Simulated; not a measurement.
Level of theory: DFT PBE, scalar-relativistic, plane waves, PAW. Each cell gets a short relaxation within its symmetry: 420 eV, a coarse mesh through Γ, smearing of 0.15 eV, at most 16 steps to 0.08 eV/Å and 0.8 GPa. No spin polarisation. Energies are free energies per atom, good to about 0.1 eV/atom between metallic cells, end volumes are rough, and groups of ends are read at 0.1 Å.

Two trial cells of ScTl3SbBr3, not yet relaxed:

A.

Space group P4/mmm (No. 123). a = 6.918 Å, b = 6.918 Å, c = 6.024 Å, α = 90.00°, β = 90.00°, γ = 90.00°
| atom | site | symmetry | x | y | z |
| --- | --- | --- | --- | --- | --- |
| Sc | 1a | 4/mmm | 0.0000 | 0.0000 | 0.0000 |
| Tl | 2f | mmm. | 0.5000 | 0.0000 | 0.0000 |
| Tl | 1d | 4/mmm | 0.5000 | 0.5000 | 0.5000 |
| Sb | 1b | 4/mmm | 0.0000 | 0.0000 | 0.5000 |
| Br | 2e | mmm. | 0.5000 | 0.0000 | 0.5000 |
| Br | 1c | 4/mmm | 0.5000 | 0.5000 | 0.0000 |

B.

Space group Cmmm (No. 65). a = 7.709 Å, b = 12.781 Å, c = 5.567 Å, α = 90.00°, β = 90.00°, γ = 90.00°
| atom | site | symmetry | x | y | z |
| --- | --- | --- | --- | --- | --- |
| Sc | 2c | mmm | 0.5000 | 0.0000 | 0.5000 |
| Tl | 4e | ..2/m | 0.2500 | 0.2500 | 0.0000 |
| Tl | 2d | mmm | 0.0000 | 0.0000 | 0.5000 |
| Sb | 2b | mmm | 0.5000 | 0.0000 | 0.0000 |
| Br | 4j | m2m | 0.5000 | 0.8419 | 0.5000 |
| Br | 2a | mmm | 0.0000 | 0.0000 | 0.0000 |

Task: Does the order of the two change on relaxation?

Result: As given, A is lower by 0.50 eV/atom. Relaxed, B is lower by 0.26 eV/atom, so the order turns round. A goes from P4/mmm at 36.0 Å³/atom to P4/mmm at 34.7 Å³/atom and gains 0.07 eV/atom. B goes from Cmmm at 34.3 Å³/atom to Cmmm at 32.5 Å³/atom and gains 0.83 eV/atom. The closest pair in A goes from Sc–Sb and Tl–Br at 3.01 Å to Sc–Sb and Tl–Br at 3.21 Å. The closest pair in B goes from Sc–Br at 2.02 Å to Sc–Br at 2.56 Å. At the end: the shortest distance is 3.21 Å (Sc–Sb and Tl–Br) in A and 2.56 Å (Sc–Br) in B. The lowest end among all the guesses of this search lies 0.22 eV/atom under the better of the two.

These runs have no spin–orbit coupling, which can matter for Sb and Tl.

Cost: of two of the runs behind this (PBE cell relaxation; inputs of 8 atoms), the shorter took 26 s of wall time and the longer 52 s, on one thread of Arm Neoverse V1. Launch command: `dft run input.yaml --threads 1 --pin off --max-ram 2560MiB --backend cpu --events-out ev --progress --plain --runs-dir out`. The hosts were shared, and the program was a development build.
